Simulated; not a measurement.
Computed with DFT PBE, scalar-relativistic, plane waves, PAW. Settings: cutoff 420 eV, Γ-centred meshes spaced at most about 0.3 Å⁻¹, and about 0.25 Å⁻¹ or finer for metals (2π included), Gaussian smearing. Spin is collinear.

Each guess is relaxed in cell and atoms at zero pressure, on a coarse mesh first where it starts far from rest and then on a converged one. The steps can't lower the symmetry of the start, but it can rise. Energies are static (0 K, no zero-point motion).

Two unrelaxed guesses for Gd3Si2F:

Guess 1. (collinear spin from parallel moments)

```yaml
crystal:
  lattice:
    - [5.76723, 0.00000, 0.00000]
    - [-2.88362, 4.99457, 0.00000]
    - [0.00000, 0.00000, 4.40494]
  atoms:
    - { symbol: Gd, position: [0.50000, 0.00000, 0.50000] }
    - { symbol: Gd, position: [0.00000, 0.50000, 0.50000] }
    - { symbol: Gd, position: [0.50000, 0.50000, 0.50000] }
    - { symbol: Si, position: [0.33333, 0.66667, 0.00000] }
    - { symbol: Si, position: [0.66667, 0.33333, 0.00000] }
    - { symbol: F, position: [0.00000, 0.00000, 0.00000] }
```

Guess 2. (collinear spin from parallel moments)

```yaml
crystal:
  lattice:
    - [6.20984, 0.00000, 0.00000]
    - [-3.10492, 5.37788, 0.00000]
    - [0.00000, 0.00000, 4.54377]
  atoms:
    - { symbol: Gd, position: [0.50000, 0.00000, 0.50000] }
    - { symbol: Gd, position: [0.00000, 0.50000, 0.50000] }
    - { symbol: Gd, position: [0.50000, 0.50000, 0.50000] }
    - { symbol: Si, position: [0.00000, 0.00000, 0.82510] }
    - { symbol: Si, position: [0.00000, 0.00000, 0.17490] }
    - { symbol: F, position: [0.00000, 0.00000, 0.50000] }
```

Task: Do they relax into the same structure? If not, which is lower?

Result: No. Guess 1 ends lower, by 1.04 eV/atom. Guess 1: P6/mmm at 21.1 Å³/atom → P6/mmm at 31.3 Å³/atom; Guess 2: P6/mmm at 25.3 Å³/atom → P6/mmm at 35.2 Å³/atom. The shortest distance is 2.89 Å (Gd–Si) in the end of guess 1 and 1.98 Å (Si–F) in the end of guess 2. The end of guess 2 holds Si–Si pairs (shortest 2.29 Å); in the end of guess 1 the shortest Si–Si distance is 3.82 Å. End of guess 1. Conventional cell: a = 7.531 Å, c = 3.821 Å. Gd is surrounded by 4 Si at 2.89 Å, 6 Gd at 3.77–3.82 Å and 4 F at 4.22 Å; Si is surrounded by 6 Gd at 2.89 Å, 2 Si at 3.82 Å, 3 Si at 4.35 Å and 3 F at 4.35 Å; around F lie 2 F at 3.82 Å, 12 Gd at 4.22 Å and 6 Si at 4.35 Å (long contacts). End of guess 2. Conventional cell: a = 6.243 Å, c = 6.262 Å. Gd is surrounded by 4 Gd at 3.12 Å, 2 F at 3.12 Å and 4 Si at 3.70 Å; around Si lie 1 F at 1.98 Å, 1 Si at 2.29 Å and 6 Gd at 3.70 Å; F has 2 Si at 1.98 Å and 6 Gd at 3.12 Å.

Ends held by symmetry can be saddle points. The 4f shell of Gd is treated without a Hubbard U, which places its levels poorly. The magnetic state reached may not be the lowest. Some structure types and database cells were kept out of the candidates from the start, so a known form may be missing.
